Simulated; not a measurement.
An input:

```yaml
crystal:
  lattice:
    - [0.0, 2.5035088444, 2.5035088444]
    - [2.5035088444, 0.0, 2.5035088444]
    - [2.5035088444, 2.5035088444, 0.0]
  atoms:
    - { symbol: Ni, position: [0.125, 0.125, 0.125], spin: 0.83 }
    - { symbol: Ni, position: [0.875, 0.875, 0.875], spin: 0.83 }
hamiltonian:
  xc: pbesol
  pseudopotentials:
    kind: paw
    paw:
      Ni: "pseudopotentials/Ni.paw"
basis:
  ecutwfc: 420
  fft_grid_basis: typed
kpoints:
  mp_grid: { grid: [12, 12, 12], shift: [0, 0, 0] }
magnetization:
  spin_polarized: true
scf:
  occupations: { method: fermi_dirac, width: 0.05 }
  lower_state_search: "off"
output:
  stress: true
```

and its output:

```
Warning: the record states the generating functional pbe (its physics header spells it `PBE`), which answers neither for hamiltonian.xc's functional nor for the pbesol family's — results may be inconsistent (PPs are generated against a specific XC)
Engine: dft, aarch64-unknown-linux-gnu
Pseudopotentials: kind: paw
Pseudopotential: Ni, paw, valence charge 18, recommended cutoff 420 eV (normal) 
Functional definition: PBEsol
  exchange = pbesol_x
  correlation = pbesol_c
Crystal: 2 atoms, lattice volume = 31.382 Å³
Basis set: ecut = 420 eV, 609 PW (Γ)
Bands: 23, of which v1, the nominal top of the filled ones, is band 18 counted from 1 (17 counted from 0)
Symmetry: 48 space group operations
Space group: Fd-3m (ITA 227), of the structure as read, at distance tolerance 3.2e-5 Å
Magnetic group: BNS 227.128 (UNI 1630), of the structure as read, at distance tolerance 3.2e-5 Å
k-points: 72 of 1728
Non-local potential: Ni, projectors of the file, l = 0: 3, l = 1: 2, l = 2: 3, l = 3: 1
PAW form: soft (Blöchl's): semilocal exchange-correlation on the pseudo side does not see the compensation charge
PAW frozen core: Ni, regenerated for the run's functional, and the local potential with it (the file was generated under x = pbe(κ = 0.804, μ = 0.2195149727645171), c = pbe(β = 0.06672455060314922))
PAW one-centre angular grid: Ni, 590 points (default); XC on 64 Gauss nodes
Initial density: superposition of atomic densities (chi_scale 0.1, normalization cell)
Starting moments: Σ|m| = 1.66 μB on 2 of 2 sites
Initial wavefunctions: pseudopotential atomic-orbital guess
Functional: x = pbesol(κ = 0.804, μ = 0.12345679012345678), c = pbesol(β = 0.046)
SCF iter   1: F=—  HF=-11607.613050 eV  |F-HF|=—  |Δ(HF+E_count)|=         —  Δρ=5.02e-2 (↑5.02e-2 ↓4.99e-2)  dr2=2.43e0  dr2_m=9.65e-3  M=1.392 μB ∫|m|=1.423 μB  β_m=0.30  ethr=3.10e-3  ⟨swp⟩=5.7  Hψ=12893  notcnv=0
spin=Collinear: Kerker preconditioning applied to the charge; magnetization (m = ρ↑ − ρ↓) channel mixes plain (no charge-response kernel on spin).
SCF iter   2: F=—  HF=-11607.375385 eV  |F-HF|=—  |Δ(HF+E_count)|=   2.38e-1  Δρ=1.77e-2 (↑1.77e-2 ↓1.58e-2)  dr2=3.36e-1  dr2_m=2.25e-2  M=1.482 μB ∫|m|=1.548 μB  β_m=1.00  ethr=3.10e-3  ⟨swp⟩=2.6  Hψ=6342  notcnv=0  defer=14
SCF iter   3: F=—  HF=-11607.319362 eV  |F-HF|=—  |Δ(HF+E_count)|=   5.60e-2  Δρ=1.34e-2 (↑1.34e-2 ↓1.05e-2)  dr2=2.38e-1  dr2_m=3.18e-3  M=1.476 μB ∫|m|=1.601 μB  β_m=1.00  ethr=9.32e-4  ⟨swp⟩=2.0  Hψ=3881  notcnv=0  defer=14
SCF iter   4: F=—  HF=-11607.215804 eV  |F-HF|=—  |Δ(HF+E_count)|=   1.04e-1  Δρ=1.36e-2 (↑4.52e-3 ↓1.36e-2)  dr2=4.47e-2  dr2_m=8.19e-3  M=1.540 μB ∫|m|=1.684 μB  β_m=1.00  ethr=6.62e-4  ⟨swp⟩=3.0  Hψ=5799  notcnv=0  defer=14
SCF iter   5: F=—  HF=-11607.232167 eV  |F-HF|=—  |Δ(HF+E_count)|=   1.64e-2  Δρ=8.00e-3 (↑5.26e-3 ↓8.00e-3)  dr2=2.83e-2  dr2_m=6.75e-4  M=1.555 μB ∫|m|=1.708 μB  β_m=1.00  ethr=1.24e-4  ⟨swp⟩=2.0  Hψ=4637  notcnv=0  defer=14
SCF iter   6: F=—  HF=-11607.243050 eV  |F-HF|=—  |Δ(HF+E_count)|=   1.09e-2  Δρ=1.73e-3 (↑1.73e-3 ↓1.16e-3)  dr2=6.82e-4  dr2_m=8.97e-5  M=1.556 μB ∫|m|=1.716 μB  β_m=0.30  ethr=7.86e-5  ⟨swp⟩=2.0  Hψ=5427  notcnv=0  defer=14
Mixer restart at iter 6: flushing history
spin-set hold released at iteration 6 (site moments contracting): the magnetisation degrees of freedom join the quasi-Newton model from the next iteration; the mixer history was flushed
SCF iter   7: F=—  HF=-11607.248478 eV  |F-HF|=—  |Δ(HF+E_count)|=   5.43e-3  Δρ=1.55e-3 (↑1.55e-3 ↓1.04e-3)  dr2=3.09e-4  dr2_m=2.94e-4  M=1.563 μB ∫|m|=1.726 μB  β_m=0.65  ethr=1.89e-6  ⟨swp⟩=2.0  Hψ=6071  notcnv=0  defer=14
SCF iter   8: F=—  HF=-11607.255608 eV  |F-HF|=—  |Δ(HF+E_count)|=   7.13e-3  Δρ=2.97e-3 (↑2.97e-3 ↓2.00e-3)  dr2=4.55e-3  dr2_m=7.00e-5  M=1.570 μB ∫|m|=1.746 μB  β_m=0.57  ethr=8.59e-7  ⟨swp⟩=2.0  Hψ=6072  notcnv=0  defer=14
SCF iter   9: F=—  HF=-11607.254862 eV  |F-HF|=—  |Δ(HF+E_count)|=   7.45e-4  Δρ=1.22e-3 (↑7.99e-4 ↓1.22e-3)  dr2=3.83e-5  dr2_m=2.82e-4  M=1.582 μB ∫|m|=1.759 μB  β_m=0.75  ethr=8.59e-7  ⟨swp⟩=2.0  Hψ=6598  notcnv=0  defer=14
SCF iter  10: F=—  HF=-11607.254940 eV  |F-HF|=—  |Δ(HF+E_count)|=   7.74e-5  Δρ=9.89e-4 (↑2.07e-4 ↓9.89e-4)  dr2=2.14e-4  dr2_m=5.04e-5  M=1.586 μB ∫|m|=1.765 μB  β_m=0.87  ethr=1.06e-7  ⟨swp⟩=2.0  Hψ=5953  notcnv=0  defer=14
SCF iter  11: F=—  HF=-11607.254924 eV  |F-HF|=—  |Δ(HF+E_count)|=   1.53e-5  Δρ=1.72e-4 (↑1.10e-4 ↓1.72e-4)  dr2=1.44e-5  dr2_m=2.93e-7  M=1.587 μB ∫|m|=1.766 μB  β_m=0.81  ethr=1.06e-7  ⟨swp⟩=2.0  Hψ=4957  notcnv=0  defer=14
SCF iter  12: F=—  HF=-11607.254922 eV  |F-HF|=—  |Δ(HF+E_count)|=   2.59e-6  Δρ=2.79e-5 (↑9.48e-6 ↓2.79e-5)  dr2=2.08e-7  dr2_m=3.66e-8  M=1.586 μB ∫|m|=1.765 μB  β_m=0.91  ethr=4.01e-8  ⟨swp⟩=2.0  Hψ=4525  notcnv=0  defer=14
SCF iter  13: F=-11607.254922 eV  HF=-11607.254922 eV  |F-HF|=5.54e-9  |Δ(HF+E_count)|=   5.24e-8  Δρ=4.28e-6 (↑3.08e-6 ↓4.28e-6)  dr2=1.56e-8  dr2_m=2.79e-10  M=1.586 μB ∫|m|=1.765 μB  ethr=2.78e-10  ⟨swp⟩=3.8  Hψ=10262  notcnv=0
SCF 1 converged in 13 iterations: F = -11607.254922 eV  dr2 = 1.56e-8
SCF converged after 13 iterations
Magnetization: 1.5857 μB (18.7928 up, 17.2072 down)
Absolute magnetization: 1.7666 μB (∫|ρ↑−ρ↓|, with the PAW one-centre terms)
Spin contamination: 0.0191 ħ² per cell (⟨S²⟩ above its minimum at these occupations)
Per-site moments (μB) at R_I (Å): [(0.8279170330541794, 0.8943421813628871), (0.82791703305418, 0.8943421813628871)]
Free energy (F): -11607.254922 eV
Harris-Foulkes:  -11607.254922 eV  (|F-HF|=5.54e-9)
Internal energy: -11607.227516 eV  (E = F + TS)
E sigma→0 (E₀):  -11607.241219 eV
Entropy (-TS):   -0.027405 eV (-13.703 meV/atom)
Fermi energy:    11.132356 eV
--- Per-component energies (eV) ---
  E_band       = -821.078564
  E_kinetic    = 564.257057
  E_local      = -8748.073809  (includes V_loc(G=0)·N_el)
  E_nonlocal   = 1279.069365
  E_hartree    = 3676.389624
  E_xc         = -165.595101
  E_vxc        = -214.193560  (∫ρ·V_xc dr)
  E_paw        = -3194.309821  (= ΣΔE_a)
  E_vpaw       = -1054.904980  (= ΣTr[D̂ρ^β])
  E_aug_tail   = 0.000968  (compensation charges beyond the density's cutoff)
  E_ewald      = -5019.360378
  E_core_change = 0.394578  (= ΣΔE_core)
  E_smearing   = -0.027405  (= −TS)
  E_closure    = 0.000000  (closes the sum)
  Σ components = -11607.254922   (vs F -11607.254922, Δ=0.00e0)
--- Stress (GPa, compression-positive) ---
        0.025368       0.000000      -0.000000
        0.000000       0.025368      -0.000000
       -0.000000       0.000000       0.025368
  P = ⅓ Tr σ = 0.0254 GPa (0.254 kbar)
```

The PBEsol equation of state behind this (2 atoms in its input) took 3.7 s of wall time on 2 threads of Arm Neoverse V1. The host was shared with other jobs. The program was a development build.
